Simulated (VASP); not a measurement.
Runs of VASP 6.6.1 on BaCu. Symmetry: Fm-3m, No. 225, cubic system. Conventional cell: a = 5.975 Å, b = 5.975 Å, c = 5.975 Å, α = 90.00°, β = 90.00°, γ = 90.00°. Around Ba (site symmetry m-3m) lie 6 Cu at 2.99 Å. Cu (site symmetry m-3m) has 6 Ba at 2.99 Å as nearest neighbours. The cell was built by a generator and needn't be a form met in nature.

| level | further INCAR settings | pressure (GPa) |
| --- | --- | --- |
| r2SCAN | ALGO = Normal; EDIFF = 1e-07 | 11.7 |
| AM05 | ALGO = Fast; EDIFF = 1e-07 | (b) |
| SCAN | ALGO = Normal; EDIFF = 1e-07 | 11.2 |
| TPSS | ALGO = Normal; EDIFF = 1e-07 | 10.7 |
| revPBE | ALGO = Fast; EDIFF = 1e-07 | (a) |

Alike in all rows: task band structure; potentials or basis VASP PAW PBE potentials, release 64 (Ba_sv, Cu); no spin polarisation; cell as given; k mesh 8 × 8 × 8; cutoff (eV) 520; smearing fermi-dirac 0.05 eV.

Task: Estimate the missing entries.

Result: (a) 13.3; (b) 9.5.

Caveats: the PAW data sets were made with another functional, which shifts forces and pressure a little.

Timing: 5 timed runs behind this (inputs of 2 atoms) needed 75 s to 3.6 min of wall time each (median 3 min), on one MPI rank of Intel Xeon Platinum 8488C (Sapphire Rapids). For example: revPBE band structure, 75 s; TPSS band structure, 3.6 min. This isn't a like-for-like benchmark. The hosts were shared with other jobs.
